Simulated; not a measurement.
**Slab of fcc Ag (110), 5 layers**

The slab is cut from the fcc crystal, the stable phase, as relaxed on PAW files (17.28 Å³/atom), with 16 Å of vacuum and a dipole correction:

```xyz
5
Lattice="2.9022 0.0000 0.0000 0.0000 4.1043 0.0000 0.0000 0.0000 21.8043" Properties=species:S:1:pos:R:3 pbc="T T T"
Ag    0.0000    0.0000    8.0000
Ag    1.4511    2.0521    9.4511
Ag    0.0000    0.0000   10.9022
Ag    1.4511    2.0521   12.3532
Ag    0.0000    0.0000   13.8043
```

Computed with an electronic-structure code; functional r²SCAN, scalar-relativistic. Settings: a Γ-centred 14×10×1 k mesh, Fermi–Dirac smearing of 0.05 eV, no spin polarisation. Methods: LAPW: all electrons, basis error target 1 meV/atom; PAW: frozen-core files, cutoff 500 eV.

The bulk energy comes from a cell in the slab's orientation on a 14×10×14 mesh. The surface energy is (E(slab) − N·E(bulk))/2A at zero smearing, the mean of both faces; thin slabs carry quantum-size effects.

The PAW files were made under PBE.

Q: As cut, the LAPW slab lies 1.633 eV above 5 atoms of bulk. What surface energy is that?

A: Over two faces of 11.91 Å² it is 68.5 meV/Å², and times 16.02 J/m² per eV/Å² that gives γ = 1.098 J/m².

```json
{"method": "LAPW", "γ as cut (J/m²)": "1.098", "γ relaxed (J/m²)": "?", "Φ as cut (eV)": "4.14", "Φ relaxed (eV)": "4.17"}
```

Q: Fill in "γ relaxed (J/m²)" for the row "LAPW".

A: 1.074.

Q: How do the spacings between the planes relax?

A: From the bottom face up: d12 -8.5 % of 1.451 Å, d23 +2.8 % of 1.451 Å, d34 +2.8 % of 1.451 Å, d45 -8.5 % of 1.451 Å.

Q: What changes if relativity is switched off, at the same positions?

A: LAPW then gives: no gap, work function 3.89 eV.

Q: What changes if the vacuum is set to 11 Å?

A: LAPW then gives: no gap, work function 4.17 eV; PAW: no gap, work function 4.17 eV. The program warns that the vacuum is too thin.

Q: A 3d core hole is made on one atom of each kind in every 1×1 cell (PAW hole dataset, neutral cell, valence without spin). What does it cost by layer?

A: layer 1 370.90 eV, layer 2 371.07 eV, layer 3 371.12 eV. Shifts between layers mean more than the absolute values, and a whole layer of holes screens otherwise than one hole.

Q: In the relaxed 1×1 cell, replace the outer, then the middle Ag by Cd, which changes a whole layer. What shift does this Z+1 picture give?

A: E(outer) − E(middle) = -0.21 eV by LAPW and -0.21 eV by PAW; a positive value puts the surface line at higher binding energy.

Cost: 14 timed runs behind this (inputs of 2 to 5 atoms) needed 5.4 s to 5.7 min of wall time each (median 1.9 min), on 2 threads of Intel Xeon Platinum 8488C (Sapphire Rapids). Launch command: `dft run input.yaml --threads 2 --pin off --max-ram 4096MiB --backend cpu --events-out ev --progress --plain --runs-dir out`. The hosts were shared with other jobs. The program was a development build.
